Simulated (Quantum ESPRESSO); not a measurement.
AlCl:

```
Al Cl
1.0
     0.00000    2.84863    2.84863
     2.84863    0.00000    2.84863
     2.84863    2.84863    0.00000
Al Cl
1 1
Cartesian
  2.8486 2.8486 2.8486
  0.0000 0.0000 0.0000
```

The cell was built by a generator and needn't be a form met in nature.

- Program: Quantum ESPRESSO 7.5
- Task: phonons
- Functional: AM05
- Potentials or basis: PseudoDojo 0.5 SR PBE stringent
- Cutoff: 789 eV
- Density cutoff: 3157 eV
- k mesh: 6 × 6 × 6, shifted
- Occupations: fermi-dirac, width 0.05 eV
- Spin: no spin polarisation
- Mixing beta: 0.5
- Most SCF iterations: 120
- SCF threshold: 4e-10 Ry

The first run showed a gap, so the response started from a second, tighter run with fixed occupations.

At Γ the optical frequencies without the macroscopic field are 105 105 105 cm⁻¹, at a pressure of 3.8 GPa.

Question: How do the modes respond when the cell is scaled evenly, at fixed shape?

Answer: The highest of these modes has a Grüneisen parameter of 3.91 and moves by +13.2 cm⁻¹ per GPa. None of the listed modes softens on compression. The pressures give a bulk modulus of about 31 GPa.

Frequencies at 99 % and 101 % of the volume (pressures 4.1 and 3.5 GPa), ions relaxed:
```
mode  99 % (cm⁻¹)  101 % (cm⁻¹)  Grüneisen parameter
   4        108.9         100.7                 3.91
   5        108.9         100.7                 3.91
   6        108.9         100.7                 3.91
```

Modes are matched by their order; those that don't vary smoothly over the three volumes are left out.

Caveat: the potentials were made for another functional, which shifts forces and pressure; the cell is more than 3 GPa from zero pressure, which shifts response properties; the gap on the mesh is small and may close between mesh points, in which case fixed occupations spoil the response.

Run time: the AM05 phonon run behind this took 4.3 min on one thread of AMD EPYC 7R13 (Zen 3). The host was shared with other jobs.
